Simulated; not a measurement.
**BiSe (CsCl type): a single-point run**

The task is a single-point run on BiSe (CsCl type). The structure is shown as the input types it.

Program: an electronic-structure code. Level of theory: DFT PBE, scalar-relativistic, plane waves, PAW. These are calculated values, not measurements.

1 further run of the same task is left out (it didn't finish).

## (1) The structure to begin with

Symmetry: Pm-3m, No. 221, cubic system. Conventional cell: a = 7.014 Å, b = 7.014 Å, c = 7.014 Å, α = 90.00°, β = 90.00°, γ = 90.00°.

Coordinates:

```xyz
2
Lattice="7.0139 0.0000 0.0000 0.0000 7.0139 0.0000 0.0000 0.0000 7.0139" Properties=species:S:1:pos:R:3 pbc="T T T"
Bi    0.0000    0.0000    0.0000
Se    3.5070    3.5070    3.5070
```

## (2) The calculation

Input file input.yaml:

```yaml
crystal:
  lattice:
    - [7.01392429, 0.0, 0.0]
    - [0.0, 7.01392429, 0.0]
    - [0.0, 0.0, 7.01392429]
  atoms:
    - { symbol: Bi, position: [0.0, 0.0, 0.0] }
    - { symbol: Se, position: [0.5, 0.5, 0.5] }
basis:
  ecutwfc: 420
  ecutrho_ratio: 4
kpoints:
  mp_grid: { grid: [10, 10, 10] }
hamiltonian:
  xc: pbe
scf:
  occupations: { method: gaussian, width: 0.05 }
  max_iter: 60
output:
  forces: true
  stress: true
```

Started as:

```console
$ dft run input.yaml --threads 2 --pin off --max-ram 2662MiB --backend cpu --events-out ev --progress --plain --runs-dir out
```

What happens when this is run?

The run converged and reported no error. That alone doesn't make the input a sound one.

The structure is inflated by the factor 1.89 between bohr and ångström. The shortest distance in the input is 6.07 Å, between atoms 1 (Bi) and 2 (Se).

Remedy: convert the lengths to the unit that the input reads.

Run times: of two timed runs behind this (inputs of 2 atoms), the shorter took 1.3 s of wall time and the longer 14 s, on 2 threads of Arm Neoverse V2. For example: PBE single point, 1.3 s. The hosts were shared, and the program was a development build.
